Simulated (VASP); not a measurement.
# ZrS₂: vacuum levels of a slab or layer

ZrS₂, sheet, 3 atoms in the cell. PBEsol; PAW potentials S, Zr_sv (PBE set).

Crystal: single layer, 1T (octahedral); Vacuum (Å): 25; k-point spacing in the plane (1/Å): 0.13; In-plane mesh in multiples of three: yes; Dipole correction: yes; Starting cell: layer relaxed first with the same functional.

## Input

INCAR:
```
SYSTEM = ZrS2
PREC = Accurate
ENCUT = 470
EDIFF = 1E-8
ISMEAR = 0
SIGMA = 0.02
LREAL = .FALSE.
LASPH = .TRUE.
ALGO = Normal
NELM = 120
LWAVE = .FALSE.
LCHARG = .FALSE.
GGA = PS
KPAR = 4
LVHAR = .TRUE.
LVACPOTAV = .TRUE.
LDIPOL = .TRUE.
IDIPOL = 3
DIPOL = 0.5 0.5 0.5
AMIN = 0.01
```

KPOINTS:
```
Automatic mesh
0
Gamma
  18 18 1
  0 0 0
```

POSCAR:
```
ZrS2
1.0
    3.6362722904      0.0000000000      0.0000000000
   -1.8181361452      3.1491041785      0.0000000000
    0.0000000000      0.0000000000     27.8963675185
S Zr
2 1
Direct
    1.0000000000      1.0000000000      0.4480870132
    0.3333333334      0.6666666666      0.5519129868
    0.6666666667      0.3333333333      0.4999999931
```

Commands:
```
cat potpaw_PBE.64/S/POTCAR potpaw_PBE.64/Zr_sv/POTCAR > POTCAR
mpirun -np 4 vasp_std > vasp.out
```

## Result

- Ionisation potential, upper and lower face (eV): 6.37, 6.37
- Electron affinity, upper and lower face (eV): 5.33, 5.33
- Gap on the mesh (eV): 1.04

Ionisation potential: 6.37 eV on both faces.

Electron affinity: 5.33 eV on both faces.

Limits: Band edges are those on the mesh, and even and odd meshes hold different points.

VASP 6.6.1 took 120 s on 4 cores (Intel Xeon Platinum 8488C (Sapphire Rapids)), a shared host.
